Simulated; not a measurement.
## Is this Mo₃WSe₈ structure stable?

It was reached by relaxing an invented guess, and it needn't be the stable form of this composition.

The calculation used DFT PBE, scalar-relativistic, plane waves, PAW. Cutoff 420 eV, Γ-centred 12×12×1 mesh (12-atom cell), Gaussian smearing of 0.02 eV, no spin polarisation.

```yaml
crystal:
  lattice:
    - [3.32070, 0.00000, 0.00000]
    - [-1.66035, 2.87581, 0.00000]
    - [0.00000, 0.00000, 30.33386]
  atoms:
    - { symbol: Mo, position: [0.66667, 0.33333, 0.00000] }
    - { symbol: Mo, position: [0.33333, 0.66667, 0.75045] }
    - { symbol: Mo, position: [0.33333, 0.66667, 0.24955] }
    - { symbol: W, position: [0.66667, 0.33333, 0.50000] }
    - { symbol: Se, position: [0.33333, 0.66667, 0.05501] }
    - { symbol: Se, position: [0.33333, 0.66667, 0.55532] }
    - { symbol: Se, position: [0.66667, 0.33333, 0.80547] }
    - { symbol: Se, position: [0.66667, 0.33333, 0.30456] }
    - { symbol: Se, position: [0.33333, 0.66667, 0.94499] }
    - { symbol: Se, position: [0.33333, 0.66667, 0.44468] }
    - { symbol: Se, position: [0.66667, 0.33333, 0.69544] }
    - { symbol: Se, position: [0.66667, 0.33333, 0.19453] }
```

Energies over the elements count from the elements' standard structures at the same level, with no fitted energy shifts.

Q: These tests were run: energy against the elements; phonons at Γ; elastic tensor. What do they show?

A:

```tsv
test	result
energy against the elements	−0.653 eV/atom
phonons at Γ	lowest optical mode ≈0 cm⁻¹
elastic tensor	least eigenvalue 1 GPa
```

It fails none of these tests outright. Other phases of the system weren't compared here, so this isn't yet thermodynamic stability. Phonons away from Γ weren't computed. Undecided within the accuracy: phonons at Γ.

Weakly bound directions are ill-defined at this level, which has no dispersion term. These runs have no spin–orbit coupling, which can matter for W. The reference form of Se is held partly by dispersion forces, which this level lacks. The run for the phonons used a 12×12×1 k mesh. The run for the elastic tensor used a 12×12×1 k mesh.

Wall-clock times, where recorded: PBE single point (12 atoms), 23 s; PBE cell relaxation (2 runs, 12 atoms), 95 s to 2.9 min each; PBE phonon run, 20 min; PBE elastic-constant run (12 atoms), 25 min. They ran on 4 threads of Arm Neoverse V2. Launch command: `dft run input.yaml --threads 4 --pin off --max-ram 8192MiB --backend cpu --events-out ev --progress --plain --runs-dir out`. This isn't a like-for-like benchmark. The hosts were shared, so the times are rough. The program was a development build.
